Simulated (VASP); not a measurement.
# GaSb (F-43m) in VASP: settings compared

The runs below take GaSb through relaxation of cell and atoms, single point, with LDA, PBE.

All numbers are computed with VASP 6.6.1; they aren't measurements. Logs are shortened: lines on timing, memory, paths and dates and some standing lists are left out, and cuts for length are marked.

**Measured values to compare with.**

A printed reference work, data compilation reports, for a bulk crystal of GaSb at 4.2 K: band gap 0.811 eV (direct).

The results are compared with them further down.

### Step 1. The cell of the first run

The structure is cubic, space group F-43m (No. 216). The conventional cell has a = 6.118 Å, b = 6.118 Å, c = 6.118 Å, α = 90.00°, β = 90.00°, γ = 90.00°. Within 3.5 Å of Ga (site symmetry -43m) lie 4 Sb at 2.65 Å. Within 3.5 Å of Sb (site symmetry -43m) lie 4 Ga at 2.65 Å.

### Step 2. Relaxation of cell and atoms, LDA

INCAR

```
SYSTEM = GaSb
ALGO = Normal
EDIFF = 1E-7
EDIFFG = -0.01
ENCUT = 500
GGA = CA
GGA_COMPAT = .FALSE.
IBRION = 2
ISIF = 3
ISMEAR = -1
LASPH = .TRUE.
LCHARG = .FALSE.
LREAL = .FALSE.
LWAVE = .FALSE.
NELM = 120
NELMIN = 4
NSW = 80
PREC = Accurate
SIGMA = 0.1
```

KPOINTS

```
k-points
0
G
  9 9 9
  0 0 0
```

POSCAR

```
GaSb
1.0
    0.0000000000      3.0590000000      3.0590000000
    3.0590000000      0.0000000000      3.0590000000
    3.0590000000      3.0590000000      0.0000000000
Ga Sb
1 1
Direct
    0.0000000000      0.0000000000      0.0000000000
    0.2500000000      0.2500000000      0.2500000000
```

Potentials or basis: VASP PAW LDA potentials, release 64 (Ga_d, Sb).

Started as:

```sh
cat potpaw_LDA.64/Ga_d/POTCAR potpaw_LDA.64/Sb/POTCAR > POTCAR
mpirun -np 1 vasp_std > vasp.out
```

OUTCAR:

```text
SYSTEM = GaSb
   EDIFF = 1E-7
   EDIFFG = -0.01
   ENCUT = 500
   GGA = CA
   IBRION = 2
   ISIF = 3
   ISMEAR = -1
   LASPH = .TRUE.
   LREAL = .FALSE.
   NELM = 120
   NELMIN = 4
   NSW = 80
   PREC = Accurate

 ion  position               nearest neighbor table
   1  0.000  0.000  0.000-   2 2.65   2 2.65   2 2.65   2 2.65
   2  0.250  0.250  0.250-   1 2.65   1 2.65   1 2.65   1 2.65

  LATTYP: Found a face centered cubic cell.
 ALAT       =     6.1180000000

  Lattice vectors:

 A1 = (   0.0000000000,   3.0590000000,   3.0590000000)
 A2 = (   3.0590000000,   0.0000000000,   3.0590000000)
 A3 = (   3.0590000000,   3.0590000000,   0.0000000000)

Analysis of symmetry for initial positions (statically):
=====================================================================
 Subroutine PRICEL returns:
 Original cell was already a primitive cell.

 Routine SETGRP: Setting up the symmetry group for a
 face centered cubic supercell.

 Subroutine GETGRP returns: Found 24 space group operations
 (whereof 24 operations were pure point group operations)
 out of a pool of 48 trial point group operations.

The static configuration has the point symmetry T_d .

Analysis of symmetry for dynamics (positions and initial velocities):
=====================================================================
 Subroutine PRICEL returns:
 Original cell was already a primitive cell.

 Routine SETGRP: Setting up the symmetry group for a
 face centered cubic supercell.

 Subroutine GETGRP returns: Found 24 space group operations
 (whereof 24 operations were pure point group operations)
 out of a pool of 48 trial point group operations.

The dynamic configuration has the point symmetry T_d .

 Subroutine INISYM returns: Found 24 space group operations
 (whereof 24 operations are pure point group operations),
 and found     1 'primitive' translations

----------------------------------------------------------------------------------------

                                     Primitive cell

  volume of cell :      57.2491

  direct lattice vectors                    reciprocal lattice vectors
     0.000000000  3.059000000  3.059000000    -0.163452109  0.163452109  0.163452109
     3.059000000  0.000000000  3.059000000     0.163452109 -0.163452109  0.163452109
     3.059000000  3.059000000  0.000000000     0.163452109  0.163452109 -0.163452109

  length of vectors
     4.326079287  4.326079287  4.326079287     0.283107357  0.283107357  0.283107357

  position of ions in fractional coordinates (direct lattice)
     0.000000000  0.000000000  0.000000000
     0.250000000  0.250000000  0.250000000

  ion indices of the primitive-cell ions
   primitive index   ion index
                 1           1
                 2           2

----------------------------------------------------------------------------------------

 KPOINTS: k-points

Automatic generation of k-mesh.
 Grid dimensions read from file:
 generate k-points for:    9    9    9

 Generating k-lattice:

  Cartesian coordinates                     Fractional coordinates (reciprocal lattice)
    -0.018161345  0.018161345  0.018161345     0.111111111  0.000000000  0.000000000
     0.018161345 -0.018161345  0.018161345     0.000000000  0.111111111  0.000000000
     0.018161345  0.018161345 -0.018161345     0.000000000  0.000000000  0.111111111

  Length of vectors
     0.031456373  0.031456373  0.031456373

  Shift w.r.t. Gamma in fractional coordinates (k-lattice)
     0.000000000  0.000000000  0.000000000

 Subroutine IBZKPT returns following result:
 ===========================================

 Found     35 irreducible k-points:

 Following reciprocal coordinates:
            Coordinates               Weight
  0.000000  0.000000  0.000000      1.000000
  0.111111  0.000000  0.000000      8.000000
  0.222222  0.000000  0.000000      8.000000
  0.333333  0.000000  0.000000      8.000000
  0.444444  0.000000  0.000000      8.000000
  0.111111  0.111111  0.000000      6.000000
[... 16 lines left out ...]
 -0.333333  0.333333  0.000000     12.000000
  0.444444  0.444444  0.000000      6.000000
 [... further k-points ...]
   k-points           NKPTS =     35   k-points in BZ     NKDIM =     35   number of bands    NBANDS=     13
   number of dos      NEDOS =    301   number of ions     NIONS =      2
   total plane-waves  NPLWV =  32768
   dimension x,y,z NGX =    32 NGY =   32 NGZ =   32
   dimension x,y,z NGXF=    64 NGYF=   64 NGZF=   64
   ions per type =               1   1
   NGX,Y,Z   is equivalent  to a cutoff of  12.30, 12.30, 12.30 a.u.
   NGXF,Y,Z  is equivalent  to a cutoff of  24.59, 24.59, 24.59 a.u.
 SYSTEM =  GaSb
   PREC   = accura    normal or accurate (medium, high low for compatibility)
   ISTART =      0    job   : 0-new  1-cont  2-samecut
   ICHARG =      2    charge: 1-file 2-atom 10-const
   ISPIN  =      1    spin polarized calculation?
   LNONCOLLINEAR =      F non collinear calculations
   LSORBIT =      F    spin-orbit coupling
   LASPH  =      T    aspherical Exc in radial PAW
   ENCUT  =  500.0 eV  36.75 Ry    6.06 a.u.   7.89  7.89  7.89*2*pi/ulx,y,z
   NELM   =    120;   NELMIN=  4; NELMDL= -5     # of ELM steps
   EDIFF  = 0.1E-06   stopping-criterion for ELM
   LREAL  =      F    real-space projection
   EDIFFG = -.1E-01   stopping-criterion for IOM
   NSW    =     80    number of steps for IOM
   IBRION =      2    ionic relax: 0-MD 1-quasi-New 2-CG
   NFREE  =      1    steps in history (QN), initial steepest desc. (CG)
   ISIF   =      3    stress and relaxation
   ISYM   =      2    0-nonsym 1-usesym 2-fastsym
   POTIM  = 0.5000    time-step for ionic-motion
   TEBEG  =    0.0;   TEEND  =   0.0 temperature during run
   PSTRESS=    0.0 pullay stress
   NELECT =      18.0000    total number of electrons
   NUPDOWN=      -1.0000    fix difference up-down
   EMIN   =  10.00;   EMAX   =-10.00  energy-range for DOS
   EFERMI =   0.00;   METHOD = LEGACY
   ISMEAR =    -1;   SIGMA  =   0.10  broadening in eV -4-tet -1-fermi 0-gaus
   EFERMI_NEDOS =   21; number of points for ismear=-14 and -15
   IALGO  =     38    algorithm
   IMIX   =      4    mixing-type and parameters
     AMIX     =   0.40;   BMIX     =  1.00
     AMIX_MAG =   1.60;   BMIX_MAG =  1.00
  volume/ion in A,a.u.               =      28.62       193.17
  Fermi-wavevector in a.u.,A,eV,Ry     =   1.113208  2.103657 16.860766  1.239231
  Thomas-Fermi vector in A             =   2.249790
   LORBIT       =      0    0 simple, 1 ext, 2 COOP (PROOUT), +10 PAW based schemes
   GGA     = CA    functional components
   LHFCALC =     F    Hartree Fock is set to
   AEXX    =    0.0000 exact exchange contribution
   IVDW    =     0    specifies the selected vdW correction
   LEPSILON=     F    determine dielectric tensor
   LRPA    =     F    only Hartree local field effects (RPA)
 conjugate gradient relaxation of ions
 non-spin polarized calculation
  energy-cutoff  :      500.00
  volume of cell :       57.25
 maximum number of plane-waves:      1469
   NGX = 15   NGY = 15   NGZ = 15

--------------------------------------- Ionic step        1  -------------------------------------------

 number of electron      17.9999986 magnetization

 Free energy of the ion-electron system (eV)
  ---------------------------------------------------
  ext. energy  EPLUGINS =         0.00000000
  ---------------------------------------------------
  free energy    TOTEN  =        -8.66283891 eV

  energy without entropy =       -8.65990549  energy(sigma->0) =       -8.66137220

------------------------ aborting loop because EDIFF is reached ----------------------------------------

  FORCE on cell =-STRESS in cart. coord.  units (eV):
  Direction    XX          YY          ZZ          XY          YZ          ZX
  --------------------------------------------------------------------------------------
  -------------------------------------------------------------------------------------
  Total       -0.5567822     -0.5567822     -0.5567822      0.0000000      0.0000000     -0.0000000
  in kB      -15.5821554    -15.5821554    -15.5821554      0.0000000      0.0000000     -0.0000000
  external PRESSURE =     -15.5821554 kB  Pullay stress =       0.0000000 kB

 VOLUME and BASIS-vectors are now :
 -----------------------------------------------------------------------------
  energy-cutoff  :      500.00
  volume of cell :       57.25
      direct lattice vectors                 reciprocal lattice vectors
     0.000000000  3.059000000  3.059000000    -0.163452109  0.163452109  0.163452109
     3.059000000  0.000000000  3.059000000     0.163452109 -0.163452109  0.163452109
     3.059000000  3.059000000  0.000000000     0.163452109  0.163452109 -0.163452109
[... 37 lines left out ...]
 POSITION                                       TOTAL-FORCE (eV/Angst)
 -----------------------------------------------------------------------------------
      0.00000      0.00000      0.00000        -0.000000     -0.000000     -0.000000
      1.50896      1.50896      1.50896         0.000000      0.000000      0.000000
 -----------------------------------------------------------------------------------
    total drift:                                0.000000      0.000000      0.000001

  FREE ENERGIE OF THE ION-ELECTRON SYSTEM (eV)
  ---------------------------------------------------
  free  energy   TOTEN  =        -8.6701807319 eV

  energy  without entropy=       -8.6679599726  energy(sigma->0) =       -8.66907035

--------------------------------------- Ionic step        3  -------------------------------------------

 number of electron      17.9999987 magnetization

 Free energy of the ion-electron system (eV)
  ---------------------------------------------------
  ext. energy  EPLUGINS =         0.00000000
  ---------------------------------------------------
  free energy    TOTEN  =        -8.67124227 eV

  energy without entropy =       -8.66882897  energy(sigma->0) =       -8.67003562

 E-fermi :   5.1275     XC(G=0):  -9.5264

 val. band max:        5.0826762893   @ k =   0.0000   0.0000   0.0000
 cond. band min:       5.3759961527   @ k =   0.4444   0.0000   0.0000
 fundamental gap:      0.2933198634
 Fermi energy:         5.1275428699

 k-point     1 :       0.0000    0.0000    0.0000
  band No.  band energies     occupation
      1     -10.2128      2.00000
      2     -10.2128      2.00000
      3     -10.2128      2.00000
      4     -10.1588      2.00000
      5     -10.1588      2.00000
      6      -6.7361      2.00000
      7       4.9925      1.58848
      8       4.9925      1.58848
      9       4.9925      1.58848
     10       5.0827      1.22064
     11       7.7337      0.00000
     12       7.7337      0.00000
     13       7.7337      0.00000

 k-point     2 :       0.1111    0.0000    0.0000
  band No.  band energies     occupation
      1     -10.2165      2.00000
      2     -10.2112      2.00000
      3     -10.2112      2.00000
      4     -10.1590      2.00000
      5     -10.1590      2.00000
      6      -6.6049      2.00000
      7       3.1927      2.00000
      8       4.7741      1.94330
      9       4.7741      1.94330
     10       6.0214      0.00026
     11       8.0277      0.00000
[... 339 lines left out ...]
 k-point    24 :       0.4444    0.4444    0.0000
  band No.  band energies     occupation
      1     -10.2611      2.00000
      2     -10.1864      2.00000
      3     -10.1864      2.00000
      4     -10.1719      2.00000
      5     -10.1547      2.00000
      6      -4.3624      2.00000
      7      -1.7438      2.00000
      8       2.3583      2.00000
      9       2.3583      2.00000
     10       5.7552      0.00375
     11       6.2491      0.00003
     12      13.4075      0.00000
     13      13.4075      0.00000

 [... further k-points ...]

------------------------ aborting loop because EDIFF is reached ----------------------------------------

  FORCE on cell =-STRESS in cart. coord.  units (eV):
  Direction    XX          YY          ZZ          XY          YZ          ZX
  --------------------------------------------------------------------------------------
  -------------------------------------------------------------------------------------
  Total       -0.0010019     -0.0010019     -0.0010019      0.0000000      0.0000000      0.0000000
  in kB       -0.0288931     -0.0288931     -0.0288931      0.0000000      0.0000000      0.0000000
  external PRESSURE =      -0.0288931 kB  Pullay stress =       0.0000000 kB

 VOLUME and BASIS-vectors are now :
 -----------------------------------------------------------------------------
  energy-cutoff  :      500.00
  volume of cell :       55.56
      direct lattice vectors                 reciprocal lattice vectors
     0.000000000  3.028580741  3.028580741    -0.165093832  0.165093832  0.165093832
     3.028580741  0.000000000  3.028580741     0.165093832 -0.165093832  0.165093832
     3.028580741  3.028580741  0.000000000     0.165093832  0.165093832 -0.165093832

 POSITION                                       TOTAL-FORCE (eV/Angst)
 -----------------------------------------------------------------------------------
      0.00000      0.00000      0.00000         0.000000     -0.000000      0.000000
      1.51429      1.51429      1.51429        -0.000000      0.000000     -0.000000
 -----------------------------------------------------------------------------------
    total drift:                                0.000000      0.000000      0.000001

  FREE ENERGIE OF THE ION-ELECTRON SYSTEM (eV)
  ---------------------------------------------------
  free  energy   TOTEN  =        -8.6712422742 eV

  energy  without entropy=       -8.6688289725  energy(sigma->0) =       -8.67003562

 reached required accuracy - stopping structural energy minimisation
```

It took 26 s on 1 thread of Intel Xeon 8481C, shared host; peak memory 0.18 GiB.

What came out:

```
Free energy                           : -8.6712 eV
Relaxed volume                        : 27.78 Å³/atom
Relaxed cell                          : a = 4.283 Å, b = 4.283 Å, c = 4.283 Å, α = 60.00°, β = 60.00°, γ = 60.00°
Space group after relaxing (to 0.1 Å) : F-43m (No. 216)
Energy gained by relaxing             : 4.2 meV/atom
Ionic steps                           : 3
Pressure after relaxing               : 0.0 GPa
Band gap on the k mesh                : 0.09 eV
```

Step by step:
```tsv
step	energy change (eV)	largest force (eV/Å)	pressure (GPa)	volume (Å³)
1	0.0000	0.0000	-1.56	57.25
2	-0.0073	0.0000	0.60	54.97
3	-0.0084	0.0000	0.00	55.56
```

Final structure:
```
CELL_PARAMETERS angstrom
0.00000 3.02858 3.02858
3.02858 0.00000 3.02858
3.02858 3.02858 0.00000
ATOMIC_POSITIONS crystal
Ga 0.00000 0.00000 0.00000
Sb 0.25000 0.25000 0.25000
```

Caveat: the smearing spreads over this small gap; semilocal functionals underestimate gaps, and a narrow one can read as zero; spin-orbit coupling is left out, which moves the levels of the heavy elements; an odd mesh through Γ misses points on the zone boundary, where band edges can lie.

### Step 3. Single point, PBE

This run uses another cell than the first one, of 30.01 Å³/atom.

INCAR

```
SYSTEM = GaSb
PREC = Accurate
ENCUT = 500
EDIFF = 1E-6
ISMEAR = -1
SIGMA = 0.1
LREAL = .False.
LASPH = .True.
NELM = 120
ALGO = Normal
ISIF = 2
LWAVE = .False.
LCHARG = .False.
GGA = PE
NBANDS = 16
GGA_COMPAT = .False.
```

KPOINTS

```
regular mesh
0
Gamma
  9 9 9
  0 0 0
```

POSCAR

```
GaSb
1.0
    0.0000000000      3.1077097645      3.1077097645
    3.1077097645      0.0000000000      3.1077097645
    3.1077097645      3.1077097645      0.0000000000
Ga Sb
1 1
Direct
    0.0000000000      0.0000000000      0.0000000000
    0.2500000000      0.2500000000      0.2500000000
```

Potentials or basis: VASP PAW PBE potentials, release 64 (Ga_d, Sb).

Started as:

```sh
cat potpaw_PBE.64/Ga_d/POTCAR potpaw_PBE.64/Sb/POTCAR > POTCAR
mpirun -np 1 vasp_std > vasp.out
```

Run time: 18 s. Hardware: 1 thread of Intel Xeon 8481C, shared host; peak memory 0.19 GiB.

Results (log left out):

| Item | Value |
| --- | --- |
| Free energy | -7.3709 eV |
| Pressure | 0.1 GPa |
| Band gap on the k mesh | zero (filled and empty bands touch) |

Levels at points of the mesh, in eV from the Fermi level:
| k point | band 6 | band 7 | band 8 | band 9 | band 10 | band 11 | band 12 | band 13 |
| --- | --- | --- | --- | --- | --- | --- | --- | --- |
| (0.00, 0.00, 0.00) | -11.27 | -0.41 | -0.11 | -0.11 | -0.11 | 2.68 | 2.68 | 2.68 |

Caveat: semilocal functionals underestimate gaps, and a narrow one can read as zero; spin-orbit coupling is left out, which moves the levels of the heavy elements.

### Step 4. How close it comes

Step 3. Measured gap of GaSb: 0.811 eV (direct; 4.2 K; a printed reference work, data compilation). This calculation gives 0.00 eV (-0.81 eV). Spin-orbit coupling on Ga, Sb is left out. The value is that of PBE on a finite k mesh, which can miss the band edges, without temperature or zero-point motion. Semilocal functionals fall short of measured gaps as a rule.

The gap in the log of VASP goes by the Fermi energy; the results here count the filled bands.